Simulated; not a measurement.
## LaGa₂: energy above given cell and pressure against volume ratio

Results calculated with an electronic-structure code, not measured. Plane-wave density functional theory, PAW datasets, Gaussian smearing 0.05 eV: equation of state, the given zero-pressure cell scaled in volume with shape and atoms relaxed.

The cell before it is scaled or strained (space group P6/mmm, No. 191):
```
cell vectors (Å)
   4.3915     0.0000     0.0000
  -2.1957     3.8031     0.0000
   0.0000     0.0000     4.5806
atoms (fractions of the cell vectors)
La  0.00000  0.00000  0.00000
Ga  0.33330  0.66670  0.50000
Ga  0.66670  0.33330  0.50000
```

Settings of every row: functional BLYP; exact exchange fraction 0; fraction rule fixed; exchange screening 0 Å⁻¹; dispersion none; spin treatment none; moment partition spheres; spin axis none; wave cutoff 420 eV; k mesh 8x8x6.

Atom hubbard u: 0 on all atoms.

Limits: no spin-orbit coupling, which matters for these elements.

```
row  volume ratio  V (Å³/atom)  energy above given cell (meV per atom)  pressure (GPa)
  1          0.96       24.481                                    7.78            2.54
  2          0.98       24.991                                    1.87             1.2
  3             1       25.501                                       0               0
  4          1.02       26.011                                     1.7           -1.05
  5          1.04       26.521                                       ?               ?
```

Question: what energy above given cell and pressure should row 5 give?

Worked fit of energy above given cell. Take u = (V_r/V)^(2/3) − 1 with V_r = 25.246 Å³ an atom, which is twice the finite (Eulerian) strain; such expansions in the strain, on which the Birch-Murnaghan equation of state is built, carry the rest volume and the bulk modulus. The shown rows have u = 0.02073, 0.00679, -0.00668, -0.0197. Least squares give energy above given cell = 0.46 + 139.57 × u + 10290.9 × u² meV per atom; a straight line predicts inner rows, each left out in turn, worse (root mean square 2.7 against 0.028 meV per atom). The rows lie off it by 0.00, -0.01, 0.01, 0.00. The withheld row has u = -0.03231, so the fit gives 0.46 + 139.57 × (-0.03231) + 10290.9 × (-0.03231)² = 6.69 meV per atom.

The calculation gave 6.53 meV per atom. The fit lies 0.16 meV per atom (2.5 % of the value, 2.1 % of the column's range) above it; its largest miss of a shown row is 0.01 meV per atom. This row lies beyond the range of the fit.

Worked fit of pressure. Take u = (V_r/V)^(2/3) − 1 with V_r = 25.246 Å³ an atom, which is twice the finite (Eulerian) strain; such expansions in the strain, on which the Birch-Murnaghan equation of state is built, carry the rest volume and the bulk modulus. The shown rows have u = 0.02073, 0.00679, -0.00668, -0.0197. Least squares give pressure = 0.582 + 88.56 × u + 286.5 × u² GPa; a straight line predicts inner rows, each left out in turn, worse (root mean square 0.074 against 0.0075 GPa). All shown rows lie on it to the printed digit. The pressure vanishes at u = -0.0067, or V = 25.5 Å³ an atom, and there the bulk modulus with shape and atoms relaxed is B = −V dP/dV = (2/3)(1 + u) dP/du = 56.1 GPa. The withheld row has u = -0.03231, so the fit gives 0.582 + 88.56 × (-0.03231) + 286.5 × (-0.03231)² = -1.98 GPa.

The calculation gave -1.97 GPa. The fit lies 0.01 GPa (0.22 % of the column's range) below it, one unit of the last digit. This row lies beyond the range of the fit.

Cost: 5 of the runs behind this (BLYP fixed-volume relaxation; inputs of 3 atoms) took 3.3 to 4.4 s of wall time each (median 4.2 s), on 4 threads of Arm Neoverse V1. Launch command: `dft run input.yaml --threads 4 --pin off --max-ram 6144MiB --backend cpu --events-out ev --progress --plain --runs-dir out`. The hosts were shared with other jobs. The program was a development build.
